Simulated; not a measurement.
SnTe (zincblende type), DFT, r2SCAN, all-electron LAPW, scalar-relativistic, on 1 thread of Intel(R) Xeon(R) Processor @ 2.50GHz (Skylake/Cascade Lake) (shared host).

Command: `dft run input.yaml --threads 1 --pin off --max-ram 2048MiB --backend cpu --events-out ev --progress --plain --runs-dir out`

```yaml
crystal:
  lattice:
    - [0.0, 3.4307701365, 3.4307701365]
    - [3.4307701365, 0.0, 3.4307701365]
    - [3.4307701365, 3.4307701365, 0.0]
  atoms:
    - { symbol: Sn, position: [0.0, 0.0, 0.0] }
    - { symbol: Te, position: [0.25, 0.25, 0.25] }
kpoints:
  mp_grid: { grid: [12, 12, 12] }
scf:
  occupations: { method: fermi_dirac, width: 0.1 }
hamiltonian:
  xc: r2scan
  pseudopotentials: { kind: all_electron, lapw: { basis_error: 0.001 } }
output:
  forces: true
  stress: true
  eigenvalues: true
  populations: true
```

(1) How large is the problem that the program sets up?

(2) About how long does it take, and how much memory?

Results:

(1) 72 irreducible k-points, 561 plane waves at Γ, 28 bands.

(2) 95 s of wall time for 8 SCF iterations, with a peak of 0.51 GiB. Times on shared machines scatter by tens of per cent.
